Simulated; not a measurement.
# From formation energies to a reaction energy: SiRu2

Method: DFT PBE, scalar-relativistic, plane waves, PAW. All cells share a 420 eV cutoff and Γ-centred k meshes spaced about 0.3 Å⁻¹ or finer (0.25 for metals, 2π included). No spin polarisation.

The zero of energy is the elements' standard structures at the same level; no fitted shifts are applied.

All energies are static (0 K, no zero-point motion).

A trial structure of SiRu2 (reached from: a cell proposed by chemical analogy; relaxed: space group Pnma (No. 62), a = 5.303 Å, b = 4.030 Å, c = 7.443 Å) has a formation energy of -0.386 eV/atom. At its composition the lowest mixture among the elements and 5 reference phases computed alike (others may be missing) consists of these:

```json
{"phase": "Ru (solid)", "source": "element", "ΔE_f (eV/atom)": "0.000"}
{"phase": "SiRu (P2_13)", "source": "Materials Project", "ΔE_f (eV/atom)": "-0.633"}
```

Q: Write the balanced decomposition and find its energy per atom, per formula unit and per mole of formula units.

A: Balancing Si and Ru gives SiRu2 → Ru + SiRu. The left side holds 3 atoms, and the products take 1/3 (Ru) and 2/3 (SiRu) of them. The mixture therefore lies at 1/3 × (0.000) + 2/3 × (-0.633) = -0.422 eV/atom. The reaction energy is -0.422 − (-0.386) = -0.036 eV/atom. Times 3 atoms that is -0.108 eV per SiRu2, and times 96.485 it is -10 kJ per mole of SiRu2. Decomposition is downhill, so the trial structure is unstable against this mixture.

SiRu2 is bound relative to the elements, yet it lies 0.036 eV/atom above a mixture of Ru and SiRu. Counted per silicon atom, it releases less energy than SiRu, so inserting the second Ru costs more than it returns. The probable reason is a balance of bonding: Ru d–Si p hybridisation is already well used in the equiatomic silicide, where it opens a gap or pseudogap near the Fermi level, while the added Ru gives up the strong d-band cohesion of the elemental metal without gaining enough Ru–Si bonding in return.

The result sits awkwardly with experiment, since Ru2Si is a known compound with an orthorhombic structure of this same space group. The likely causes are a PBE error that does not cancel between elemental Ru and the more covalent silicide, or vibrational entropy that favours Ru2Si at synthesis temperatures. The calculation therefore supports exothermic formation from the elements, but the small driving force for decomposition is no sound basis for ruling the compound out.
